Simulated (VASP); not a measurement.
Write the native input for VASP 6.6.1 that does the following.

```
Task                   : relaxation of cell and atoms
Functional             : PBEsol
Potentials or basis    : VASP PAW PBE potentials, release 64 (Cd, O)
Cutoff                 : 600 eV
k mesh                 : 9 × 9 × 5
Occupations            : gaussian, width 0.03 eV
Spin                   : no spin polarisation
Further INCAR settings : ALGO = Normal; EDIFF = 1e-06; IBRION = 2; EDIFFG = -0.01; NSW = 90; ISIF = 3
```

The structure of CdO lies in POSCAR:

```
CdO
1.0
    3.6209930700      0.0000000000      0.0000000000
   -1.8104965300      3.1358719800      0.0000000000
    0.0000000000      0.0000000000      5.8011848000
Cd O
2 2
Direct
    0.3333333300      0.6666666700      0.5000000000
    0.6666666700      0.3333333300      0.0000000000
    0.6666666700      0.3333333300      0.3790100000
    0.3333333300      0.6666666700      0.8790100000
```

The cell was built by a generator and needn't be a form met in nature.

These files were run (other wordings do the same):

INCAR

```
SYSTEM = CdO
PREC     = Accurate       ! precision mode
ENCUT    = 600            ! plane-wave cutoff, eV
EDIFF    = 1E-6           ! SCF threshold, eV
ISMEAR   = 0              ! smearing method
SIGMA    = 0.03           ! smearing width, eV
LREAL    = .False.        ! projectors in reciprocal space
LASPH    = .True.         ! aspherical terms in the spheres
NELM     = 80             ! most SCF steps
ALGO     = Normal         ! electronic algorithm
ISIF     = 3              ! what is computed and relaxed
LWAVE    = .False.        ! write WAVECAR
LCHARG   = .False.        ! write CHGCAR
GGA      = PS             ! functional
IBRION   = 2              ! ionic algorithm
NSW      = 90             ! ionic steps
EDIFFG   = -0.01          ! ionic threshold
```

KPOINTS

```
regular mesh
0
Gamma
  9 9 5
  0 0 0
```

Potentials or basis: VASP PAW PBE potentials, release 64 (Cd, O).

The run is started by

```bash
$ cat potpaw_PBE.64/Cd/POTCAR potpaw_PBE.64/O/POTCAR > POTCAR
$ mpirun -np 1 vasp_std > vasp.out
```

It gave:

| Item | Value |
| --- | --- |
| Relaxed volume | 16.26 Å³/atom |
| Relaxed cell | a = 3.636 Å, b = 3.636 Å, c = 5.681 Å, α = 90.00°, β = 90.00°, γ = 120.00° |
| Space group after relaxing (to 0.05 Å) | P6_3mc (No. 186) |
| Energy gained by relaxing | 1.6 meV/atom |
| Ionic steps | 16 |
| Pressure after relaxing | 0.0 GPa |
| Band gap on the k mesh | none (metal or under the smearing width) |

Caveat: the PAW data sets were made with another functional, which shifts forces and pressure a little.

Run time: 6.8 min on 1 thread of Intel(R) Xeon(R) Platinum 8259CL CPU @ 2.50GHz (Skylake/Cascade Lake) (shared host), peak memory 0.24 GiB.
